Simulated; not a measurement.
All numbers below come from DFT PBE, scalar-relativistic, plane waves, PAW. Settings: cutoff 420 eV, Γ-centred meshes spaced at most about 0.3 Å⁻¹, and about 0.25 Å⁻¹ or finer for metals (2π included), Gaussian smearing. No spin polarisation in the final relaxations.

Temperature and zero-point effects are left out. All come from trial cells, and lower structures may exist.

Task: Order these relaxed structures of TaSiF by energy, lowest first, with the energy over the lowest of them.
1.

```
Ta Si F
1.0
     4.02872    0.00000    0.00000
     0.00000    4.02872    0.00000
     0.00000    0.00000    5.73109
Ta Si F
2 2 2
Direct
  0.50000 0.50000 0.50000
  0.50000 0.50000 0.00000
  0.00000 0.00000 0.75000
  0.00000 0.00000 0.25000
  0.00000 0.50000 0.00000
  0.50000 0.00000 0.50000
```

2.

```
Ta Si F
1.0
     3.57771    0.00000    0.00000
     0.00000    3.57771    0.00000
     0.00000    0.00000    4.14417
Ta Si F
1 1 1
Direct
  0.00000 0.00000 0.50000
  0.50000 0.50000 0.50000
  0.00000 0.00000 0.00000
```

3.

```
Ta Si F
1.0
     2.73861    0.00000    0.00000
     0.00000    1.92392    4.17890
     0.00000   -1.92392    4.17890
Ta Si F
1 1 1
Cartesian
  1.3693 0.0000 5.2747
  0.0000 0.0000 2.7858
  1.3693 0.0000 0.2975
```

4.

```
Ta Si F
1.0
     4.30066    0.00000    0.00000
    -2.15033    3.72448    0.00000
     0.00000    0.00000    2.64429
Ta Si F
1 1 1
Direct
  0.00000 0.00000 0.00000
  0.33333 0.66667 0.50000
  0.66667 0.33333 0.50000
```

Result: 2 (0 meV/atom), 3 (48 meV/atom), 4 (556 meV/atom), 1 (839 meV/atom). Forms: 2 P4/mmm; 3 Amm2; 4 P-6m2; 1 P4_2/mmc.

Spin–orbit coupling, which can matter for Ta, is left out. Cells relaxed within their symmetry can be saddle points. Some types were kept out of the candidates beforehand, so the set may lack a known form.

Time and hardware: 4 of the runs behind this (PBE cell relaxation; inputs of 3 to 6 atoms) took 80 s to 8.4 min of wall time each, on one thread of Arm Neoverse N1. Launch command: `dft run input.yaml --threads 1 --pin off --max-ram 2560MiB --backend cpu --events-out ev --progress --plain --runs-dir out`. The hosts were shared with other jobs. The program was a development build.
